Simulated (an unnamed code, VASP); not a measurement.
**One calculation of MoSe2, two programs**

```xyz
3
Lattice="1.6193 0.9349 6.5331 -1.6193 0.9349 6.5331 0.0000 -1.8698 6.5331" Properties=species:S:1:pos:R:3 pbc="T T T"
Mo    0.0000    0.0000   -0.0005
Se    0.0000    0.0000    8.2118
Se    0.0000    0.0000    4.8549
```

Change from the starting cell: biaxial_xy strain -2.1%.

Alike in both runs: task single point; functional PBE; k mesh 10 × 10 × 10; occupations fermi-dirac, width 0.02 eV; no spin polarisation.

|  | VASP | unnamed code |
| --- | --- | --- |
| version | VASP 6.6.1 | unnamed code |
| potentials or method | VASP PAW PBE potentials, release 64 (Mo_sv, Se) | plane waves, PAW |
| plane-wave cutoff (eV) | 520 | 420 |
| valence electrons in the cell | 26 | 46 |

```csv
,VASP,unnamed code,unnamed code less VASP
gap on the k mesh at the Fermi level (eV),0.95,0.95,+0.004
pressure (GPa),6.6,6.4,-0.28
largest component of the traceless stress (GPa),1.70,1.77,+0.067
rms of the force components (eV/Å),0.120,0.102,-0.0181
```

Atom by atom the forces differ by 0.018 eV/Å (rms over components). With one functional, cell and mesh, what is left measures potentials, basis and numerics. The two sets of potentials don't hold the same shells in valence.

A k mesh can miss the band edges.

How long it took:

|  | VASP | unnamed code |
| --- | --- | --- |
| wall time | not given | 6.1 s |
| run on | 1 core | 4 threads |
| processor | Intel Xeon Platinum 8488C (Sapphire Rapids) | Arm Neoverse V1 |
| launch command | `mpirun -np 1 vasp_std > vasp.out` | `dft run input.yaml --threads 4 --pin off --max-ram 3686MiB --backend cpu --events-out ev --progress --plain --runs-dir out` |

Each time is that of a single run on a host shared with other jobs, which can slow it. A run may also have computed things that aren't shown. The unnamed code was a development build.
